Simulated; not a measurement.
Method: DFT PBE, scalar-relativistic, plane waves, PAW. Settings: cutoff 420 eV, Γ-centred meshes spaced at most about 0.3 Å⁻¹, and about 0.25 Å⁻¹ or finer for metals (2π included), Gaussian smearing. No spin polarisation.

Each guess is relaxed in cell and atoms at zero pressure, on a coarse mesh first where it starts far from rest and then on a converged one. The steps can't lower the symmetry of the start, but it can rise. Energies are static (0 K, no zero-point motion).

Two unrelaxed guesses for Zn3F:

Guess 1.

```
Zn F
1.0
     5.15038    0.00000    0.00000
    -2.57519    4.46036    0.00000
     0.00000    0.00000    4.86693
Zn F
6 2
Direct
  0.29978 0.29978 0.25000
  0.70022 0.70022 0.75000
  0.70022 0.00000 0.25000
  0.00000 0.70022 0.25000
  0.29978 0.00000 0.75000
  0.00000 0.29978 0.75000
  0.00000 0.00000 0.00000
  0.00000 0.00000 0.50000
```

Guess 2.

```
Zn F
1.0
     2.78595    0.00000    0.00000
    -1.39298    2.41271    0.00000
     0.00000    0.00000    8.39420
Zn F
3 1
Direct
  0.00000 0.00000 0.00000
  0.66667 0.33333 0.73291
  0.66667 0.33333 0.26709
  0.00000 0.00000 0.50000
```

Problem. Do they relax into the same structure? If not, which is lower?

Solution. No. Guess 2 ends lower, by 43 meV/atom. Guess 1: P6_3/mcm at 14.0 Å³/atom → P6_3/mcm at 15.0 Å³/atom; Guess 2: P-6m2 at 14.1 Å³/atom → P-6m2 at 13.9 Å³/atom. Counting Zn atoms around F (those within 1.25 times the shortest such distance or 1.15 times the sum of covalent radii; the shortest distance is added where it is long for a bond), the end of guess 1 and the end of guess 2 both have F 6 from 2.4 Å. End of guess 1. Conventional cell: a = 5.086 Å, c = 5.345 Å. Zn has 2 F at 2.40 Å, 4 Zn at 2.72 Å and 2 Zn at 2.89 Å; around F lie 6 Zn at 2.40 Å and 2 F at 2.67 Å. End of guess 2. Conventional cell: a = 2.773 Å, c = 8.369 Å. Around Zn on a site of symmetry -6m2 lie 12 Zn at 2.77–2.88 Å; Zn on a site of symmetry 3m is surrounded by 3 F at 2.41 Å and 9 Zn at 2.77–2.88 Å; around F lie 6 Zn at 2.41 Å and 6 F at 2.77 Å.

Ends held by symmetry can be saddle points. Neither end is the lowest form computed: that has space group Cmmm (No. 65) and lies 6 meV/atom below the better end. In P-6m2 an odd number of electrons in the primitive cell allows no gap without spin; a larger cell or a magnetic state could open one. Some types were kept out of the candidates beforehand, so the set may lack a known form.
